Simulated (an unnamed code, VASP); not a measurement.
## PtSe2 in VASP and in the unnamed code

The input INCAR:

```
SYSTEM = PtSe2
PREC = Accurate
ENCUT = 520
EDIFF = 1E-6
ISMEAR = 0
SIGMA = 0.05
LREAL = .FALSE.
LASPH = .TRUE.
NELM = 60
ALGO = Normal
ISIF = 2
LWAVE = .FALSE.
LCHARG = .FALSE.
LDIPOL = .TRUE.
IDIPOL = 3
DIPOL = 0.5 0.5 0.388
GGA = PE
IVDW = 12
NBANDS = 31
```

KPOINTS

```
Automatic mesh
0
G
  9 9 1
  0 0 0
```

Contents of POSCAR:

```
PtSe2
1.0
    3.7061792354      0.0000000000      0.0000000000
   -1.8530896177      3.2096453688      0.0000000000
    0.0000000000      0.0000000000     22.8002039936
Pt Se
2 4
Direct
    0.0000000000      0.0000000000      0.2554824071
    0.3333333333      0.6666666667      0.5212739763
    0.3333333333      0.6666666667      0.3135981590
    0.6666666667      0.3333333333      0.1973666552
    0.6666666667      1.3333333333      0.5793897281
    1.0000000000      1.0000000000      0.4631582244
```

Input for the unnamed code:

```yaml
crystal:
  lattice:
    - [3.7061792354, 0.0, 0.0]
    - [-1.8530896177, 3.2096453688, 0.0]
    - [0.0, 0.0, 22.8002039936]
  atoms:
    - { symbol: Pt, position: [0.0, 0.0, 0.2554824071] }
    - { symbol: Se, position: [0.3333333333, 0.6666666667, 0.313598159] }
    - { symbol: Se, position: [0.6666666667, 0.3333333333, 0.1973666552] }
    - { symbol: Pt, position: [0.3333333333, 0.6666666667, 0.5212739763] }
    - { symbol: Se, position: [0.6666666667, 1.3333333333, 0.5793897281] }
    - { symbol: Se, position: [1.0, 1.0, 0.4631582244] }
basis:
  ecutwfc: 420
kpoints:
  mp_grid: { grid: [9, 9, 1] }
hamiltonian:
  xc: pbe
  dispersion: d3bj
scf:
  occupations: { method: gaussian, width: 0.05 }
output:
  forces: true
  eigenvalues: true
efield:
  axis: 3
  dipole_correction: true
  ramp_width: 0.04
```

Alike in both runs: task single point; functional PBE; dispersion D3(BJ); k mesh 9 × 9 × 1; occupations gaussian, width 0.05 eV; no spin polarisation.

```csv
,VASP,unnamed code
version,VASP 6.6.1,unnamed code
potentials or method,"VASP PAW PBE potentials, release 64 (Pt, Se)","scalar-relativistic, plane waves, PAW"
plane-wave cutoff (eV),520,420
valence electrons in the cell,44,100
```

|  | VASP | unnamed code | unnamed code less VASP |
| --- | --- | --- | --- |
| gap on the k mesh at the Fermi level (eV) | 0.99 | 1.00 | +0.008 |
| least direct gap on the mesh (eV) | 1.23 | 1.24 | +0.009 |
| rms of the force components (eV/Å) | 0.034 | 0.035 | +0.0003 |

The two sets of potentials don't hold the same shells in valence.

Caveats: spin-orbit coupling is left out, which moves the levels of the heavy elements.

Run times:

- unnamed code: 18 s of wall time on 1 thread of an Arm Neoverse V2, started by `dft run input.yaml --threads 1 --pin off --max-ram 3072MiB --backend cpu --events-out ev --progress --plain --runs-dir out`.

Each run was timed once on a host shared with other jobs, which can slow it. A time includes anything else that the run computed. The unnamed code was a development build.
